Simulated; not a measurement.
## A defect in a wire: Pt wire along [100], 4 atoms a period, Ag in place of one Pt

What does the defect do to the conductance?

Method: DFT PBE, plane waves, PAW; relaxation of a wire's period, in the first sound run; inputs show where later runs differ.

**1. Starting point**

The cell holds 4 atoms: 4 Pt. Cell: a = 8.785 Å, b = 8.785 Å, c = 3.970 Å, α = 90.0°, β = 90.0°, γ = 90.0°. Vacuum lies along a and b. The structure's axis is c.

**2. The relaxed wire**

Band widths follow the bond lengths, so the wire is relaxed first. The atoms and the third cell vector are free; the box across stays fixed as vacuum. Moments are seeded so that a magnetic state can form if it lies lower. A Fermi-Dirac smearing is set since the result may be a metal. The pressure printed is a third of the stress's trace over the whole box, vacuum included; only the stress along the axis is relaxed.

The input, input.yaml:

```yaml
crystal:
  lattice:
    - [8.785, 0.0, 0.0]
    - [0.0, 8.785, 0.0]
    - [0.0, 0.0, 3.97]
  atoms:
    - { symbol: Pt, position: [0.387023335, 0.387023335, 0.0], spin: 0.48 }
    - { symbol: Pt, position: [0.612976665, 0.612976665, 0.0], spin: 0.48 }
    - { symbol: Pt, position: [0.387023335, 0.612976665, 0.5], spin: 0.48 }
    - { symbol: Pt, position: [0.612976665, 0.387023335, 0.5], spin: 0.48 }
magnetization:
  spin_polarized: true
kpoints:
  mp_grid: { grid: [1, 1, 21] }
scf:
  occupations: { method: fermi_dirac, width: 0.05 }
hamiltonian:
  xc: pbe
relax:
  cell: { fix: [a, b, alpha, beta, gamma] }
  max_steps: 60
```

Run with:

```sh
dft run input.yaml --threads 4 --pin off --max-ram 16384MiB --backend cpu --events-out ev --progress --plain --runs-dir out
```

Numbers of over 12 decimals in the logs are rounded to 6 here.

The log of the run:

```text
Engine: dft, aarch64-unknown-linux-gnu
Pseudopotentials: kind: paw
Pseudopotential: Pt, paw, valence charge 18, recommended cutoff 420 eV (normal), Pt.paw
Functional definition: PBE
  parameter kappa = 0.804
  parameter beta = 0.066725
  exchange = pbe_x(kappa = kappa, mu = beta*pi^2/3)
  correlation = pbe_c(beta = beta)
Crystal: 4 atoms, lattice volume = 306.390 Å³
Basis set: ecut = 420 eV, 6013 PW (Γ), exchange–correlation on 120×120×54 points (8 copies of the dense FFT grid, shifted against one another)
Bands: 45, of which v1, the nominal top of the filled ones, is band 36 counted from 1 (35 counted from 0)
Symmetry: 16 space group operations
Space group: P42/mcm (ITA 132), of the structure as read, at distance tolerance 6.7e-5 Å
Magnetic group: BNS 132.447 (UNI 1107), of the structure as read, at distance tolerance 6.7e-5 Å
k-points: 11 of 21
Non-local potential: Pt, projectors of the file, l = 0: 3, l = 1: 2, l = 2: 2, l = 3: 1
PAW form: soft (Blöchl's): semilocal exchange-correlation on the pseudo side does not see the compensation charge
PAW one-centre angular grid: Pt, 590 points (default); XC on 64 Gauss nodes
Initial density: superposition of atomic densities (neutral atoms: chi_scale 0, normalization atom)
Starting moments: Σ|m| = 1.92 μB on 4 of 4 sites
Initial wavefunctions: pseudopotential atomic-orbital guess
Functional: x = pbe(κ = 0.804, μ = 0.219515), c = pbe(β = 0.066725)
SCF iter   1: F=—  HF=-50084.291485 eV  |F-HF|=—  |Δ(HF+E_count)|=         —  Δρ=1.36e-2 (↑1.14e-2 ↓1.36e-2)  dr2=3.19e0  dr2_m=3.73e-2  M=1.450 μB ∫|m|=1.481 μB  β_m=0.30  ethr=3.10e-3  ⟨swp⟩=6.4  Hψ=3853  notcnv=0  defer=4
Mixer restart at iter 1: flushing history
preconditioner: auto → LDOS  [metal: Δε(μ)=0.018 eV  Ē_g=5.166 eV  σ=0.050 eV  W_gap=0.09  n_scr=50 (ndim 8)  ℏωp=13.4 eV  f_vac=0.613  D(μ)=11.59/eV (n_scr^D=94)]
spin=Collinear: LDOS preconditioning applied to the charge; magnetization (m = ρ↑ − ρ↓) channel mixes plain (no charge-response kernel on spin).
SCF iter   2: F=—  HF=-50083.574126 eV  |F-HF|=—  |Δ(HF+E_count)|=   7.17e-1  Δρ=7.53e-3 (↑6.18e-3 ↓7.53e-3)  dr2=5.01e-1  dr2_m=2.21e-2  M=1.440 μB ∫|m|=1.478 μB  β_m=0.39  ethr=3.10e-3  ⟨swp⟩=2.0  Hψ=1758  notcnv=0  defer=33
SCF iter   3: F=—  HF=-50083.535505 eV  |F-HF|=—  |Δ(HF+E_count)|=   3.86e-2  Δρ=3.55e-3 (↑3.46e-3 ↓3.55e-3)  dr2=5.62e-2  dr2_m=1.02e-2  M=1.418 μB ∫|m|=1.470 μB  β_m=0.59  ethr=6.96e-4  ⟨swp⟩=2.0  Hψ=1594  notcnv=0  defer=33
SCF iter   4: F=—  HF=-50083.579381 eV  |F-HF|=—  |Δ(HF+E_count)|=         —  Δρ=1.79e-3 (↑1.36e-3 ↓1.79e-3)  dr2=3.82e-3  dr2_m=6.06e-3  M=1.234 μB ∫|m|=1.316 μB  β_m=0.59  ethr=7.81e-5  ⟨swp⟩=2.2  Hψ=1691  notcnv=0  defer=31
Mixer restart at iter 4: flushing history
SCF iter   5: F=—  HF=-50083.581440 eV  |F-HF|=—  |Δ(HF+E_count)|=   2.06e-3  Δρ=1.04e-3 (↑8.47e-4 ↓1.04e-3)  dr2=8.61e-4  dr2_m=2.16e-3  M=1.247 μB ∫|m|=1.329 μB  β_m=0.79  ethr=5.31e-6  ⟨swp⟩=2.1  Hψ=1546  notcnv=0  defer=31
SCF iter   6: F=—  HF=-50083.584413 eV  |F-HF|=—  |Δ(HF+E_count)|=   2.97e-3  Δρ=6.31e-4 (↑2.69e-4 ↓6.31e-4)  dr2=7.91e-4  dr2_m=4.81e-4  M=1.268 μB ∫|m|=1.356 μB  β_m=0.88  ethr=1.20e-6  ⟨swp⟩=2.1  Hψ=1849  notcnv=0  defer=31
SCF iter   7: F=—  HF=-50083.585272 eV  |F-HF|=—  |Δ(HF+E_count)|=   8.59e-4  Δρ=4.45e-4 (↑3.36e-4 ↓4.45e-4)  dr2=7.07e-4  dr2_m=3.64e-4  M=1.313 μB ∫|m|=1.401 μB  β_m=0.94  ethr=1.10e-6  ⟨swp⟩=2.0  Hψ=1740  notcnv=0  defer=31
SCF iter   8: F=—  HF=-50083.585936 eV  |F-HF|=—  |Δ(HF+E_count)|=   6.64e-4  Δρ=4.27e-4 (↑2.19e-4 ↓4.27e-4)  dr2=6.31e-4  dr2_m=1.74e-4  M=1.363 μB ∫|m|=1.452 μB  β_m=0.79  ethr=9.82e-7  ⟨swp⟩=2.5  Hψ=1910  notcnv=0  defer=31
SCF iter   9: F=—  HF=-50083.585915 eV  |F-HF|=—  |Δ(HF+E_count)|=   2.19e-5  Δρ=1.25e-4 (↑5.34e-5 ↓1.25e-4)  dr2=4.79e-5  dr2_m=1.76e-5  M=1.398 μB ∫|m|=1.488 μB  β_m=0.89  ethr=8.76e-7  ⟨swp⟩=2.0  Hψ=1674  notcnv=0  defer=31
SCF iter  10: F=—  HF=-50083.585922 eV  |F-HF|=—  |Δ(HF+E_count)|=   7.61e-6  Δρ=1.94e-5 (↑1.68e-5 ↓1.94e-5)  dr2=1.97e-6  dr2_m=5.94e-7  M=1.410 μB ∫|m|=1.501 μB  β_m=0.88  ethr=6.66e-8  ⟨swp⟩=2.2  Hψ=1756  notcnv=0  defer=31
SCF iter  11: F=—  HF=-50083.585923 eV  |F-HF|=—  |Δ(HF+E_count)|=   6.16e-7  Δρ=6.92e-6 (↑4.92e-6 ↓6.92e-6)  dr2=4.55e-8  dr2_m=8.85e-8  M=1.412 μB ∫|m|=1.503 μB  β_m=0.94  ethr=2.73e-9  ⟨swp⟩=2.4  Hψ=1671  notcnv=0  defer=31
SCF iter  12: F=—  HF=-50083.585923 eV  |F-HF|=—  |Δ(HF+E_count)|=   1.61e-7  Δρ=2.39e-6 (↑1.16e-6 ↓2.39e-6)  dr2=9.59e-9  dr2_m=5.24e-9  M=1.413 μB ∫|m|=1.505 μB  β_m=0.97  ethr=6.32e-11  ⟨swp⟩=3.0  Hψ=2171  notcnv=0  defer=31
SCF iter  13: F=—  HF=-50083.585923 eV  |F-HF|=—  |Δ(HF+E_count)|=   6.92e-9  Δρ=1.09e-6 (↑5.17e-7 ↓1.09e-6)  dr2=2.26e-9  dr2_m=1.15e-9  M=1.413 μB ∫|m|=1.505 μB  β_m=0.91  ethr=1.33e-11  ⟨swp⟩=1.8  Hψ=2891  notcnv=0
SCF iter  14: F=-50083.585923 eV  HF=-50083.585923 eV  |F-HF|=5.09e-11  |Δ(HF+E_count)|=   2.44e-9  Δρ=2.22e-7 (↑1.52e-7 ↓2.22e-7)  dr2=7.75e-11  dr2_m=8.12e-11  M=1.414 μB ∫|m|=1.505 μB  ethr=3.14e-12  ⟨swp⟩=3.0  Hψ=2327  notcnv=0
SCF 1 converged in 14 iterations: F = -50083.585923 eV  dr2 = 7.75e-11
  greatest PAW one-centre occupation: 1.000 electrons in one spin orbital (limit 2), on the Pt atom at site 3 (counted from 0), in its partial waves of l = 0
relax step   1: F+E_penalty+E_count = -50083.58592298 eV  Δ(F+E_penalty+E_count) = +0.000e0 eV  max|allowed force component| = 1.605e0 eV/Å  Δτ_max = 0.0000 Å  P = -3.761 GPa  Ω = 306.390 Å³  fix = [a, b, alpha, beta, gamma]  reactions: a -3.392, b -3.392 GPa  (14 SCF iters, dr2 threshold 1.00e-7 eV, accepted)
Crystal: 4 atoms, lattice volume = 300.531 Å³
Basis set: ecut = 420 eV, 5877 PW (Γ), exchange–correlation on 120×120×54 points (8 copies of the dense FFT grid, shifted against one another)
Initial density: handed on by an earlier stage of this run
Starting moments: Σ|m| = 1.92 μB on 4 of 4 sites; this step starts from the density that it was given
Initial wavefunctions: those handed on with the density
iter 1 solved again at ethr=4.83e-4 eV; its pass at ethr=3.10e-3 eV (dr2=3.48e-1 eV) is discarded
SCF iter   1: F=—  HF=-50083.894446 eV  |F-HF|=—  |Δ(HF+E_count)|=         —  Δρ=1.29e-2 (↑7.02e-3 ↓1.29e-2)  dr2=3.46e-1  dr2_m=8.98e-2  M=1.540 μB ∫|m|=1.578 μB  β_m=0.30  ethr=4.83e-4  ⟨swp⟩=2.0  Hψ=5020  notcnv=0
preconditioner: auto → LDOS  [metal: Δε(μ)=0.037 eV  Ē_g=5.863 eV  σ=0.050 eV  W_gap=0.18  n_scr=46 (ndim 8)  ℏωp=13.5 eV  f_vac=0.650  D(μ)=9.19/eV (n_scr^D=78)]
[...]
SCF iter   9: F=-50084.242295 eV  HF=-50084.242295 eV  |F-HF|=2.50e-9  |Δ(HF+E_count)|=   4.50e-8  Δρ=1.79e-6 (↑9.36e-7 ↓1.79e-6)  dr2=7.98e-9  dr2_m=1.95e-9  M=1.944 μB ∫|m|=2.014 μB  ethr=1.39e-10  ⟨swp⟩=2.0  Hψ=3404  notcnv=0
SCF 3 converged in 9 iterations: F = -50084.242295 eV  dr2 = 7.98e-9
relax step   3: F+E_penalty+E_count = -50084.24229519 eV  Δ(F+E_penalty+E_count) = -3.478e-1 eV  max|allowed force component| = 6.311e-1 eV/Å  Δτ_max = 0.1199 Å  P = -1.404 GPa  Ω = 298.664 Å³  energy of the carried Pulay correction = +6.113e-4 eV  fix = [a, b, alpha, beta, gamma]  reactions: a -1.293, b -1.293 GPa  (9 SCF iters, dr2 threshold 4.00e-7 eV, accepted)
[...]
relax step   4: F+E_penalty+E_count = -50084.31240273 eV  Δ(F+E_penalty+E_count) = -7.011e-2 eV  max|allowed force component| = 1.177e-1 eV/Å  Δτ_max = 0.0235 Å  P = -0.240 GPa  Ω = 295.465 Å³  energy of the carried Pulay correction = +8.690e-4 eV  fix = [a, b, alpha, beta, gamma]  reactions: a -0.248, b -0.248 GPa  (8 SCF iters, dr2 threshold 4.00e-7 eV, accepted)
[...]
relax step   5: F+E_penalty+E_count = -50084.31440674 eV  Δ(F+E_penalty+E_count) = -2.004e-3 eV  max|allowed force component| = 7.187e-3 eV/Å  Δτ_max = 0.0056 Å  P = +0.035 GPa  Ω = 295.012 Å³  energy of the carried Pulay correction = +9.057e-4 eV  fix = [a, b, alpha, beta, gamma]  reactions: a +0.004, b +0.004 GPa  (7 SCF iters, dr2 threshold 4.00e-7 eV, accepted)
[...]
relax step   6: F+E_penalty+E_count = -50084.31459857 eV  Δ(F+E_penalty+E_count) = -1.918e-4 eV  max|allowed force component| = 1.955e-3 eV/Å  Δτ_max = 0.0013 Å  P = -0.000 GPa  Ω = 295.698 Å³  energy of the carried Pulay correction = +8.501e-4 eV  fix = [a, b, alpha, beta, gamma]  reactions: a -0.014, b -0.014 GPa  (7 SCF iters, dr2 threshold 2.30e-8 eV, accepted)
Initial wavefunctions: pseudopotential atomic-orbital guess (no wavefunctions were taken with the density)
iter 1 solved again at ethr=1.22e-6 eV; its pass at ethr=3.10e-3 eV (dr2=8.79e-4 eV) is discarded
SCF iter   1: F=—  HF=-50084.313720 eV  |F-HF|=—  |Δ(HF+E_count)|=         —  Δρ=3.69e-5 (↑3.37e-5 ↓3.69e-5)  dr2=4.57e-6  dr2_m=4.64e-7  M=2.062 μB ∫|m|=2.129 μB  β_m=0.65  ethr=1.22e-6  ⟨swp⟩=3.0  Hψ=6580  notcnv=0
preconditioner: auto → LDOS  [metal: Δε(μ)=0.034 eV  Ē_g=5.606 eV  σ=0.050 eV  W_gap=0.17  n_scr=12 (ndim 8)  ℏωp=13.7 eV  f_vac=0.630  D(μ)=8.73/eV (n_scr^D=78)]
spin=Collinear: LDOS preconditioning applied to the charge; magnetization (m = ρ↑ − ρ↓) channel mixes plain (no charge-response kernel on spin).
SCF iter   2: F=—  HF=-50084.313368 eV  |F-HF|=—  |Δ(HF+E_count)|=   3.52e-4  Δρ=1.12e-5 (↑1.12e-5 ↓1.04e-5)  dr2=2.94e-7  dr2_m=7.04e-9  M=2.063 μB ∫|m|=2.130 μB  β_m=0.52  ethr=6.35e-9  ⟨swp⟩=3.0  Hψ=1890  notcnv=0
SCF iter   3: F=—  HF=-50084.313369 eV  |F-HF|=—  |Δ(HF+E_count)|=   3.77e-7  Δρ=5.03e-6 (↑5.03e-6 ↓4.32e-6)  dr2=9.32e-8  dr2_m=1.16e-8  M=2.063 μB ∫|m|=2.130 μB  β_m=0.62  ethr=4.09e-10  ⟨swp⟩=2.0  Hψ=1392  notcnv=0
SCF iter   4: F=—  HF=-50084.313369 eV  |F-HF|=—  |Δ(HF+E_count)|=   6.63e-8  Δρ=2.56e-6 (↑2.56e-6 ↓1.99e-6)  dr2=8.72e-9  dr2_m=1.24e-8  M=2.063 μB ∫|m|=2.130 μB  β_m=0.81  ethr=1.29e-10  ⟨swp⟩=2.4  Hψ=1400  notcnv=0
SCF iter   5: F=—  HF=-50084.313369 eV  |F-HF|=—  |Δ(HF+E_count)|=   1.37e-8  Δρ=1.07e-6 (↑7.78e-7 ↓1.07e-6)  dr2=1.72e-8  dr2_m=8.62e-10  M=2.063 μB ∫|m|=2.131 μB  β_m=0.66  ethr=1.21e-11  ⟨swp⟩=2.5  Hψ=1867  notcnv=0
SCF iter   6: F=—  HF=-50084.313369 eV  |F-HF|=—  |Δ(HF+E_count)|=   4.66e-9  Δρ=3.72e-7 (↑3.32e-7 ↓3.72e-7)  dr2=2.52e-10  dr2_m=2.59e-10  M=2.064 μB ∫|m|=2.131 μB  β_m=0.81  ethr=1.21e-11  ⟨swp⟩=2.6  Hψ=1610  notcnv=0
SCF iter   7: F=—  HF=-50084.313369 eV  |F-HF|=—  |Δ(HF+E_count)|=  8.73e-11  Δρ=1.44e-7 (↑8.58e-8 ↓1.44e-7)  dr2=3.37e-11  dr2_m=3.06e-11  M=2.064 μB ∫|m|=2.131 μB  β_m=0.91  ethr=1.00e-12  ⟨swp⟩=2.0  Hψ=1459  notcnv=0
SCF iter   8: F=-50084.313369 eV  HF=-50084.313369 eV  |F-HF|=7.28e-12  |Δ(HF+E_count)|=  5.82e-11  Δρ=2.41e-8 (↑1.60e-8 ↓2.41e-8)  dr2=3.50e-12  dr2_m=6.67e-13  M=2.064 μB ∫|m|=2.131 μB  ethr=1.00e-12  ⟨swp⟩=3.8  Hψ=3605  notcnv=0
SCF 7 converged in 8 iterations: F = -50084.313369 eV  dr2 = 3.50e-12
relax step   7: F+E_penalty+E_count = -50084.31336867 eV  Δ(F+E_penalty+E_count) = +1.230e-3 eV  max|allowed force component| = 1.586e-3 eV/Å  Δτ_max = 0.0000 Å  P = +0.005 GPa  Ω = 295.698 Å³  fix = [a, b, alpha, beta, gamma]  reactions: a -0.010, b -0.010 GPa  stress off target by 3.54e-2 GPa on what of the cell is left free  SCF on the basis re-selected at this cell (its energy is not comparable with the rows above)  (8 SCF iters)
basis re-selected at this cell: Δ(F+E_penalty+E_count) = +1.230e-3 eV, ΔP = +0.006 GPa vs the last step (what re-selecting the basis moved, of the pressure what is left beyond the Pulay correction that the steps carried, after the strain that the cell walked since its last selection, with what the two solves' SCF thresholds leave and, on support functions, any second-order correction that the steps lacked; it is no m [...]
an SCF from antiferromagnetic starting moments (-0.48, -0.48, 0.48, 0.48 Bohr magnetons, atom by atom) was not made, so that it is not known whether that order lies lower: the deck asks for what bars it, or types moments that do (magnetization.spin_polarized, in the input reference, names some of the keys), or the run goes by scf.lower_state_search: light, the default, which as a rule tries one only behind a close th [...]
SCF converged after 8 iterations
Magnetization: 2.0636 μB (37.0318 up, 34.9682 down)
Absolute magnetization: 2.1311 μB (∫|ρ↑−ρ↓|, with the PAW one-centre terms)
Spin contamination: 0.0549 ħ² per cell (⟨S²⟩ above its minimum at these occupations)
Per-site moments (μB) at R_I (Å): [(0.400606, 1.070900), (0.400606, 1.070900), (0.400606, 1.070900), (0.400606, 1.070900)]
Free energy (F): -50084.313369 eV
Harris-Foulkes:  -50084.313369 eV  (|F-HF|=7.28e-12)
Internal energy: -50084.242303 eV  (E = F + TS)
E sigma→0 (E₀):  -50084.277836 eV
Entropy (-TS):   -0.071066 eV (-17.766 meV/atom)
Fermi energy:    0.777016 eV
--- Per-component energies (eV) ---
  E_band       = -2061.809788
  E_kinetic    = 2550.474161
  E_local      = -25889.985171  (includes V_loc(G=0)·N_el)
  E_nonlocal   = 808.416778
  E_hartree    = 11413.959546
  E_xc         = -1038.262591
  E_vxc        = -1198.550016  (∫ρ·V_xc dr)
  E_paw        = -37819.978570  (= ΣΔE_a)
  E_vpaw       = -1160.085758  (= ΣTr[D̂ρ^β])
  E_aug_tail   = 0.000779  (compensation charges beyond the density's cutoff)
  E_ewald      = -108.867234
  E_smearing   = -0.071066  (= −TS)
  E_closure    = -0.000000  (closes the sum)
  Σ components = -50084.313369   (vs F -50084.313369, Δ=0.00e0)
--- Forces (eV/Å), atoms counted from 1 ---
  atom   1  Pt     0.00158603     0.00158603     0.00000000
  atom   2  Pt    -0.00158603    -0.00158603     0.00000000
  atom   3  Pt     0.00158603    -0.00158603     0.00000000
  atom   4  Pt    -0.00158603     0.00158603     0.00000000
  max |Σ_I F_I| component: 2.17e-19 eV/Å
--- Stress (GPa, compression-positive) ---
       -0.009834       0.000000       0.000000
        0.000000      -0.009834       0.000000
        0.000000       0.000000       0.035361
  P = ⅓ Tr σ = 0.0052 GPa (0.052 kbar)
--- Relaxed structure (6 steps of the walk, 6 accepted, 1 SCFs on fresh bases) ---
  F+E_penalty+E_count = -50084.31336867 eV   max|allowed force component| = 1.586e-3 eV/Å   (the final SCF, on the basis selected at the relaxed cell)
  cell:  # Å, volume = 295.6982 Å³
    - [8.785, 0.0, 0.0]
    - [0.0, 8.785, 0.0]
    - [0.0, 0.0, 3.831468]
  atoms:
    - { symbol: Pt, position: [0.395519, 0.395519, 0.0] }
    - { symbol: Pt, position: [0.604481, 0.604481, 0.0] }
    - { symbol: Pt, position: [0.395519, 0.604481, 0.5] }
    - { symbol: Pt, position: [0.604481, 0.395519, 0.5] }
```

Wall time 30 s (4 threads of Arm Neoverse V2, shared host); peak memory 0.75 GiB; 1.9 min of CPU time.

Step by step:

```
step  energy less that of the first step (eV)  largest force component (eV/Å)  pressure (GPa)  volume (Å³)
   1                                   0.0000                          1.6052           -3.76       306.39
   2                                  -0.3086                          2.0471            3.63       300.53
   3                                  -0.6564                          0.6311           -1.40       298.66
   4                                  -0.7265                          0.1177           -0.24       295.46
   5                                  -0.7285                          0.0072            0.03       295.01
   6                                  -0.7287                          0.0020            0.00       295.70
  7*                                  -0.7274                          0.0016            0.01       295.70
```

Relaxation steps marked * repeat the geometry before them on a plane-wave basis chosen anew for their cell, so energy and pressure can jump there.

The run keeps the 16 symmetry operations that it works with, so distortions that break them were not tested.

```
cell as run  before  after  change
      c (Å)   3.970  3.831  -3.5 %
```

The atoms that moved most (Å, along periodic axes as changes of fractional coordinates times the final cell, across vacuum about the mean position):

```
atom      dx      dy     dz  length
 Pt1   0.075   0.075  0.000   0.106
 Pt2  -0.075  -0.075  0.000   0.106
 Pt3   0.075  -0.075  0.000   0.106
 Pt4  -0.075   0.075  0.000   0.106
```

Final coordinates:

```xyz
4
Lattice="8.7850 0.0000 0.0000 0.0000 8.7850 0.0000 0.0000 0.0000 3.8315" Properties=species:S:1:pos:R:3
Pt    3.4746    3.4746    0.0000
Pt    5.3104    5.3104    0.0000
Pt    3.4746    5.3104    1.9157
Pt    5.3104    3.4746    1.9157
```

This step gave:

* energy at zero smearing: -50084.2778 eV
* total moment: 2.064 μB
* absolute moment: 2.131 μB
* cell length along the wire: 3.831 Å

Site moment by atom:

```
atom  site moment (μB)
 Pt1             0.401
 Pt2             0.401
 Pt3             0.401
 Pt4             0.401
```

The cell's length comes to 3.831 Å with an absolute moment of 2.13 μB a cell.

(Continued in part 2 of 5.)

[Logs are printed without paths, hosts, clocks, repeated set-up lines and the standing remarks that a program may print on its own settings, such as how far it seeks lower states.]

[Hosts, paths, dates, database ids (printed as entryN), source tags and the programs' standing remarks are cut or masked in the printed files.]
